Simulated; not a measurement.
# BeBr2: the cell at several levels of theory

One table from this session's results is given with a row withheld; the runs are named, their logs left out.

Program: an electronic-structure code. PAW datasets, plane waves, zero pressure. These are computed values for a spin-unpolarised cell that may be hypothetical; none is a measurement.

### The cell

This is the cell as the run starts from it, not yet at rest; its lengths are not the crystal's.

The symmetry is Fm-3m (No. 225, cubic); conventional cell a = 5.204 Å, 11.75 Å³ an atom. Be has 8 Br at 2.25 Å; Br has 4 Be at 2.25 Å.

The structure in full:

```cif
data_structure
_symmetry_space_group_name_H-M 'P 1'
_symmetry_Int_Tables_number 1
_cell_length_a 3.6799
_cell_length_b 3.6799
_cell_length_c 3.6799
_cell_angle_alpha 60.000
_cell_angle_beta 60.000
_cell_angle_gamma 60.000
_cell_volume 35.24
loop_
_atom_site_label
_atom_site_type_symbol
_atom_site_fract_x
_atom_site_fract_y
_atom_site_fract_z
_atom_site_occupancy
Be1 Be 0.00000 0.00000 0.00000 1
Br1 Br 0.25000 0.25000 0.25000 1
Br2 Br 0.75000 0.75000 0.75000 1
```

Set-up of the first run:

The input, input.yaml:

```yaml
crystal:
  lattice:
    - [0.0, 2.602057919, 2.602057919]
    - [2.602057919, 0.0, 2.602057919]
    - [2.602057919, 2.602057919, 0.0]
  atoms:
    - { symbol: Be, position: [0.0, 0.0, 0.0] }
    - { symbol: Br, position: [0.25, 0.25, 0.25] }
    - { symbol: Br, position: [0.75, 0.75, 0.75] }
kpoints:
  mp_grid: { grid: [8, 8, 8] }
hamiltonian:
  xc: pbe
scf:
  occupations: { method: fermi_dirac, width: 0.02 }
relax:
  f_tol: 0.005
  cell: {}
```

On the command line:

```console
$ dft run input.yaml --threads 2 --pin off --max-ram 2211MiB --backend cpu --events-out ev --progress --plain --runs-dir out
```

Steps of the session up to this table: PBE: cell and atoms; Relaxing with r2SCAN; Relaxing with PBEsol; Relaxation with LDA; Relaxing with HSE06.

One of the session's tables, all rows but one given; the rest of the session is left out.

```
 level  a (Å)  volume (Å³/atom)
   PBE  6.484            22.721
r2SCAN  6.477            22.639
PBEsol      ?                 ?
   LDA  6.335            21.182
 HSE06  6.438            22.238
```

Estimate the missing values for PBEsol.

**Answer.** a (Å): 6.392; volume (Å³/atom): 21.766. In the column «a (Å)» it lies between LDA (6.335) and HSE06 (6.438).

In words: From the start to the first minimum the volume moved by +93.5 %. LDA gives the smallest cell and PBE the largest; they differ by 7.3 % in volume, a mean of 2.4 % in length. The meshes differ: PBE 8×8×8, r2SCAN 6×6×6, PBEsol 6×6×6, LDA 6×6×6, HSE06 4×4×4.

Wall time of the runs with 3 atoms in the input: PBEsol relaxation, 8.6 s; LDA relaxation, 9.4 s; r2SCAN relaxation, 32 s; PBE relaxation, 36 s; HSE06 relaxation, 67 s. They ran on 2 threads of Intel Xeon at 2.5 GHz (Skylake/Cascade Lake). Each time covers all that its run computed. The hosts were shared with other jobs. The program was a development build.
